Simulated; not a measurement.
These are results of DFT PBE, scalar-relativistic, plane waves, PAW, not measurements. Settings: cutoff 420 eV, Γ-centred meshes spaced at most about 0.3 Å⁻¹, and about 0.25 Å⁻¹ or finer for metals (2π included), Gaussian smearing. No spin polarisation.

Temperature and zero-point effects are left out.

Compare these two cells of Si2As3, each relaxed at this level.

A.

```yaml
crystal:
  lattice:
    - [-1.80567, 5.71509, 2.80701]
    - [1.80567, -5.71509, 2.80701]
    - [1.80567, 5.71509, -2.80701]
  atoms:
    - { symbol: Si, position: [0.65791, 0.99093, 0.66698] }
    - { symbol: Si, position: [0.32394, 0.99093, 0.33302] }
    - { symbol: As, position: [0.61430, 0.76647, 0.84783] }
    - { symbol: As, position: [0.91864, 0.76647, 0.15217] }
    - { symbol: As, position: [0.23521, 0.73521, 0.50000] }
```

B.

```yaml
crystal:
  lattice:
    - [3.17937, 1.83561, 5.63659]
    - [-3.17937, 1.83561, 5.63659]
    - [0.00000, -3.67122, 5.63659]
  atoms:
    - { symbol: Si, position: [0.85381, 0.85381, 0.85381] }
    - { symbol: Si, position: [0.64619, 0.64619, 0.64619] }
    - { symbol: Si, position: [0.14619, 0.14619, 0.14619] }
    - { symbol: Si, position: [0.35381, 0.35381, 0.35381] }
    - { symbol: As, position: [0.04725, 0.45275, 0.75000] }
    - { symbol: As, position: [0.75000, 0.04725, 0.45275] }
    - { symbol: As, position: [0.45275, 0.75000, 0.04725] }
    - { symbol: As, position: [0.95274, 0.54726, 0.25000] }
    - { symbol: As, position: [0.25000, 0.95274, 0.54726] }
    - { symbol: As, position: [0.54726, 0.25000, 0.95274] }
```

Question: Which is lower in energy, and by how much?

Answer: A is lower, by 158 meV/atom. A has space group Imm2 (No. 44), 23.2 Å³/atom and no gap on its mesh; B has the corundum type, space group R-3c (No. 167), 19.7 Å³/atom and no gap. Counting As atoms around Si (those within 1.25 times the shortest such distance or 1.15 times the sum of covalent radii, 1.27 where that leaves under three), A has Si 4 and B has Si 6. The lower one is the more open, so pressure narrows the difference. Even the lower one lies +0.05 eV/atom against the reference forms of the elements (uncorrected), so neither is stable at this level. Both come from invented guesses. The lowest form computed isn't among them: it has space group P-3m1 (No. 164), 26.6 Å³/atom and lies 114 meV/atom below the best shown.

In Imm2 an odd number of electrons in the primitive cell allows no gap without spin; a larger cell or a magnetic state could open one. Cells relaxed within their symmetry can be saddle points. Some types were kept out of the candidates beforehand, so the set may lack a known form.
